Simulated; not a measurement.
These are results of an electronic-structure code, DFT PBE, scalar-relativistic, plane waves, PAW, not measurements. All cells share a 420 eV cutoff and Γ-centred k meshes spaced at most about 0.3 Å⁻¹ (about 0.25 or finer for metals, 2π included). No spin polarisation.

All energies are static (0 K, no zero-point motion).

Compare these two cells of Ta7Ti, each relaxed at this level.

A.

```
Ti Ta
1.0
     1.65952   -2.33566    0.00000
     1.65952    2.33566    0.00000
     0.00000    0.00000   18.71164
Ti Ta
1 7
Direct
  0.00000 0.00000 0.00000
  0.50000 0.50000 0.87624
  0.00000 0.00000 0.75132
  0.50000 0.50000 0.37453
  0.00000 0.00000 0.50000
  0.50000 0.50000 0.62547
  0.50000 0.50000 0.12376
  0.00000 0.00000 0.24868
```

B.

```
Ti Ta
1.0
     6.61099    0.00000    0.00000
     0.00000    6.61099    0.00000
     0.00000    0.00000    3.32096
Ti Ta
1 7
Direct
  0.00000 0.00000 0.00000
  0.74952 0.25048 0.50000
  0.50000 0.50000 0.00000
  0.25048 0.25048 0.50000
  0.00000 0.50000 0.00000
  0.50000 0.00000 0.00000
  0.25048 0.74952 0.50000
  0.74952 0.74952 0.50000
```

**Question.** Which arrangement of the elements on these sites is preferred, and by what margin?

**Answer.** A is lower, by 6 meV/atom. The two share one framework of sites and differ in which element sits where. A has Ti and Ta ordered on bcc sites, space group Cmmm (No. 65), 18.1 Å³/atom and no gap on its mesh; B has Ti and Ta ordered on bcc sites, space group P4/mmm (No. 123), 18.1 Å³/atom and no gap. Counting all near atoms (those within 1.25 times the shortest distance at each site; a plus sign parts nearer from farther groups), A and B both have Ta 8+6, Ti 8+6. In A, Ti has 4 Ta at 2.85 Å, 4 Ti at 2.87 Å, 4 Ta at 3.29 Å and 2 Ti at 3.32 Å; Ta on a site of symmetry mm2 has 2 Ti at 2.85 Å, 6 Ta at 2.87 Å, 2 Ti at 3.29 Å and 4 Ta at 3.30–3.32 Å; Ta on a second site of symmetry mm2 is surrounded by 8 Ta at 2.87–2.88 Å and 6 Ta at 3.30–3.32 Å; 2 more sites not described. In B, Ti has 8 Ta at 2.87 Å, 4 Ta at 3.31 Å and 2 Ti at 3.32 Å; around Ta on a site of symmetry m2m lie 6 Ta at 2.86–2.87 Å, 2 Ti at 2.87 Å and 6 Ta at 3.30–3.32 Å; Ta on a site of symmetry 4/mmm has 8 Ta at 2.86 Å and 6 Ta at 3.31–3.32 Å; 1 more site not described. Both come from invented guesses.

The k mesh leaves some 4 meV/atom of noise in the energy of each metallic cell. Spin–orbit coupling, which can matter for Ta, is left out. Cells relaxed within their symmetry can be saddle points.
